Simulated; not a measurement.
**Li₂SiPbS₄: reading a single point**

```xyz
8
Lattice="-3.2693 3.2651 3.9502 3.2640 -3.2544 3.9368 3.2963 3.2814 -3.9412" Properties=species:S:1:pos:R:3 pbc="T T T"
Li   -0.0177    3.2389    2.0480
Li    3.1899    0.0077    1.9988
Pb   -0.0114    0.1237    3.9640
Si    0.0670    6.3884    0.1820
S     1.2826    1.2571    1.1449
S     1.1329    5.2968   -1.1978
S     2.0977    1.8759    5.2119
S     2.0021   -1.9274    2.6345
```

Level: PBE, no spin polarisation; 420 eV; 4×4×4 Γ-centred mesh; fermi-dirac occupations (width 0.0447 eV); the program, fixed geometry.

Which orbitals make up the band edges?

Within 0.7 eV of the edges, the states project mainly on S p (92 %) below the gap and on Pb p (63 %) and S p (13 %) above it.

Which atom feels the largest force, and which way?

The largest is on Si4: 2.55 eV/Å, components (-0.87, 1.98, -1.35). It makes 104° with the line to a nearest neighbour, S6 at 2.06 Å.

What is the band gap?

The gap is 2.09 eV, indirect (the least direct gap found is 2.27 eV).

Is the cell too large or too small?

The pressure is -0.2 GPa (compression positive), so with the atoms held at these fractions the cell is close to zero pressure; the forces are large, so a full relaxation may end otherwise. The principal stresses -2.4, 0.1, 1.6 GPa differ, so its shape would change too.

Origin: a known structure type with other elements, at an estimated volume, so it need not be a known compound. Caveats: no spin-orbit coupling, which can shift this gap by tenths of an eV; atoms or cell far from equilibrium.

Run time: the run behind this (8 atoms in its input) took 20 s of wall time on one thread (processor not recorded). The program was a development build.
